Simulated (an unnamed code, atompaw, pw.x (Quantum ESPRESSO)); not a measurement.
# From atom to crystal: PAW (atompaw) potential for boron

```
Element                 : B (Z = 5)
Generator               : atompaw 4.2.0.5
Type                    : PAW
Functional              : LDA (PW92)
Relativity              : scalar-relativistic
Frozen core             : [He]
Valence charge          : 3
Reference configuration : 2s1.5 2p1.5
Partial waves           : 2s (bound); 2s channel at 0.7 Ry; 2p (bound); 2p channel at 3.1 Ry; 3d channel at -0.05 Ry; 3d channel at 0.7 Ry
Local potential         : troulliermartins scheme with l = 3 at 1 Ry, radius 2.65 bohr
Core correction         : smooth core density matched at 1.70 bohr
Augmentation charge     : sinc compensation charge, radius 2.80 bohr; PAW radius 3.00 bohr; waves and projectors: bloechl
```

Atomic tests: cutoffs needed: 10 Ry and 15 Ry (the cutoffs (Ry, on a coarse ladder) from which the occupation-weighted sum of valence levels, in a spherical-Bessel basis at the reference potential, stays within 10 and 1 mRy of its value at 400 Ry); ghost test: no extra level below or beside the all-electron valence levels (s, p, d, f tested) (spherical-Bessel basis up to 400 Ry, 20 bohr box); lowest eigenvalue of the overlap operator: 0.01 (d channel).

Crystal test: diamond B in pw.x 7.5, no spin, 11³ k-points, Fermi–Dirac smearing 0.01 Ry, cutoffs 40/400 Ry. The lattice is a test structure that the element need not adopt, and mesh and smearing are coarse.

pw.x input:

```
&control
  calculation='scf', prefix='x', pseudo_dir='./', outdir='./tmp', tstress=.true., disk_io='low'
/
&system
  ibrav=0, nat=2, ntyp=1, ecutwfc=40, ecutrho=400, nbnd=10,
  occupations='smearing', smearing='fd', degauss=0.01
/
&electrons
  conv_thr=1e-09, mixing_beta=0.4, electron_maxstep=70
/
ATOMIC_SPECIES
B 1.0 B.UPF
CELL_PARAMETERS angstrom
  0.00000000 2.00183166 2.00183166
  2.00183166 0.00000000 2.00183166
  2.00183166 2.00183166 0.00000000
ATOMIC_POSITIONS crystal
B 0.0000 0.0000 0.0000
B 0.2500 0.2500 0.2500
K_POINTS automatic
11 11 11 0 0 0
```

```bash
pw.x < B.scf.in > B.scf.out
```

How does the run end?

Failed (cdiaghg: S matrix not positive definite). The largest radius (3.00 bohr) exceeds half the bond length (1.64 bohr), so the spheres overlap, which is one possible source of error among others. The log shows:

```
Message from routine setup:
     using ibrav=0 with symmetry is DISCOURAGED, use correct ibrav instead
     lattice parameter (alat)  =       5.3498  a.u.
     unit-cell volume          =     108.2703 (a.u.)^3
     number of electrons       =         6.00
     number of Kohn-Sham states=           10
     kinetic-energy cutoff     =      40.0000  Ry
     charge density cutoff     =     400.0000  Ry
     scf convergence threshold =      1.0E-09
     Exchange-correlation= SLA PW NOGX NOGC
     number of k points=    56  Fermi-Dirac smearing, width (Ry)=  0.0100
     Error in routine cdiaghg (71):
     S matrix not positive definite
```
